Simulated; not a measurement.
Energy ranking of Al2B2N structures

These are results of DFT PBE, scalar-relativistic, plane waves, PAW, not measurements. All cells share a 420 eV cutoff and Γ-centred k meshes spaced at most about 0.3 Å⁻¹ (about 0.25 or finer for metals, 2π included). No spin polarisation.

Energies over the elements count from the elements' standard structures at the same level (N₂ as a molecule), with no fitted energy shifts.

All energies are static (0 K, no zero-point motion). The comparison covers the computed candidates alone. No dispersion correction is applied, so the spacing and binding between layers, chains or molecules are poorly described (P3m1), and this can change margins and order among such cells.

Invented guesses were relaxed alike, and ends that match in structure were merged. ΔE counts from the first row. Coordination counts B or N atoms around Al (for each partner element, those within 1.25 times its shortest distance or 1.15 times the sum of covalent radii, where it is the nearest in units of that sum or under 1.3; a slash parts the counts of unlike sites). The ends were matched against large subsets of the Crystallography Open Database and the Materials Project, so a missing match doesn't prove that a structure is unreported.

```tsv
#	reached from	type and space group	atoms	Å³/atom	coordination	ΔE (meV/atom)	gap on mesh (eV)	in databases
1	MgZn2Sb2 type (P-3m1)	P-3m1 (No. 164)	5	9.1	Al 7	0	0.00	no match
2	a relaxed cell, shaken at random and relaxed again	P1 (No. 1)	10	12.5	Al 5/6	326	0.00	no match
3	Mg2ZnAs2 type (P3m1)	P3m1 (No. 156)	5	14.4	Al 3	368	0.00	no match
4	random cell	I4/mmm (No. 139)	5	15.2	Al 4	446	0.00	no match
5	Sr2CuN2 type (I4/mmm)	I4/mmm (No. 139)	5	11.7	Al 5	533	0.00	no match
6	random cell	P4/mmm (No. 123)	5	9.0	Al 8	758	0.00	no match
7	SmCo2B2 type (I4/mmm)	I4/mmm (No. 139)	5	11.2	Al 4	1413	0.00	no match
8	random cell	I-4m2 (No. 119)	5	16.1	Al 5	1517	0.00	no match
```

The lowest: Space group P-3m1 (No. 164), trigonal, a = 2.977 Å, c = 5.915 Å. Al has 1 B at 2.03 Å, 3 N at 2.07 Å and 3 B at 2.33 Å; B has 3 B at 1.78 Å, 1 Al at 2.03 Å and 3 Al at 2.33 Å; N is surrounded by 6 Al at 2.07 Å. Its energy over the elements is −0.34 eV/atom. Whether it is stable depends on the other phases of the system, which aren't compared here. An observed structure of this formula, if there is one, may be missing.

```cif
data_structure
_symmetry_space_group_name_H-M 'P-3m1'
_symmetry_Int_Tables_number 164
_cell_length_a 2.9766
_cell_length_b 2.9766
_cell_length_c 5.9152
_cell_angle_alpha 90.000
_cell_angle_beta 90.000
_cell_angle_gamma 120.000
_cell_volume 45.39
loop_
_atom_site_label
_atom_site_type_symbol
_atom_site_symmetry_multiplicity
_atom_site_Wyckoff_symbol
_atom_site_fract_x
_atom_site_fract_y
_atom_site_fract_z
_atom_site_occupancy
Al1 Al 2 d 0.33333 0.66667 0.80416 1
B1 B 2 d 0.33333 0.66667 0.46167 1
N1 N 1 a 0.00000 0.00000 0.00000 1
```

The second: Space group P1 (No. 1), triclinic, a = 4.099 Å, b = 4.587 Å, c = 7.247 Å, α = 103.7°, β = 94.5°, γ = 107.0°. Al on its first site is surrounded by 2 N at 1.94–1.95 Å, 2 B at 2.14–2.15 Å, 1 B at 2.36 Å and 1 B at 2.52 Å; around Al on its second site lie 1 N at 1.89 Å and 4 B at 2.17–2.43 Å; B on its first site is surrounded by 2 N at 1.52–1.56 Å, 1 B at 1.77 Å, 2 Al at 2.13–2.15 Å and 1 Al at 2.36 Å; around N on its first site lie 1 B at 1.52 Å and 3 Al at 1.89–1.95 Å; 6 more sites not described. Counting B or N atoms around Al, the first has Al 7 and the second has Al 5/6. The first holds B–B nets (shortest 1.78 Å); the second holds B–B pairs (shortest 1.59 Å). Shaken at random and relaxed again, row 1 came back. Shaken at random and relaxed again, row 7 falls into row 2, 1.09 eV/atom lower, so it is a saddle point or a shallow minimum. Cells without such a test can be saddle points.

```yaml
crystal:
  lattice:
    - [4.09913, 0.00000, 0.00000]
    - [-1.34152, 4.38601, 0.00000]
    - [-0.57031, -1.97043, 6.95102]
  atoms:
    - { symbol: Al, position: [0.55565, 0.30210, 0.78272] }
    - { symbol: Al, position: [0.07494, 0.16574, 0.33531] }
    - { symbol: Al, position: [0.89202, 0.78092, 0.60312] }
    - { symbol: Al, position: [0.42853, 0.71696, 0.18990] }
    - { symbol: B, position: [0.08156, 0.48432, 0.73844] }
    - { symbol: B, position: [0.59606, 0.30252, 0.26817] }
    - { symbol: B, position: [0.45589, 0.81927, 0.78622] }
    - { symbol: B, position: [0.91303, 0.60812, 0.27560] }
    - { symbol: N, position: [0.13404, 0.20053, 0.60137] }
    - { symbol: N, position: [0.36829, 0.61951, 0.91915] }
```

Some types were kept out of the candidates beforehand, so the set may lack a known form.
